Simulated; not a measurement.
# Two states of VClO

```
CELL_PARAMETERS angstrom
3.56250 -0.03707 0.12503
-0.03320 3.27326 0.05978
0.27905 0.14900 7.88332
ATOMIC_POSITIONS crystal
V 0.23114 0.27475 0.10609
V 0.75075 0.74335 0.89968
O 0.23981 0.73808 0.95864
O 0.76623 0.24190 0.03284
Cl 0.28158 0.74923 0.32605
Cl 0.74399 0.26737 0.67235
```

Method: r2SCAN; PAW, plane waves to 500 eV, 5×6×3 (shifted by 0.5, 0.5, 0 steps) mesh, fermi-dirac occupations (width 0.1 eV), atoms fixed.

State A: V1 along (0.04, 0.02, 1.00), V2 along (-0.04, -0.02, -1.00) (spinors with spin-orbit coupling). State B: V1 along (0.01, -0.04, -1.00), V2 along (0.01, -0.04, -1.00) (spinors with spin-orbit coupling).

Compare the two self-consistent states.

State B is lower by 2.2 meV an atom at zero smearing; in free energy at this smearing B lies -3.4 meV an atom from A. So small a gap isn't resolved on this mesh where a state is a metal.

```
state  free energy (meV/atom)  largest moment in a small sphere (μB)  net moment (μB/cell)           gap on mesh (eV)  pressure (GPa)  largest force (eV/Å)
    A                     3.4                                   1.60                  0.08                       0.23            16.2                  4.00
    B                     0.0                                   1.75                  4.00  0.04 (under the smearing)            16.2                  4.26
```

Origin: a cell with some sites substituted, so it need not be a known compound. Caveats: semilocal functionals often miss the gap of such magnets; the k mesh is coarse if the cell is a metal; atoms or cell far from equilibrium; the gap is not wide against the smearing.

Cost: of two timed runs behind this (inputs of 6 atoms), the shorter needed 3.1 min of wall time and the longer 3.3 min, on 2 threads (processor not recorded). The program was a development build.
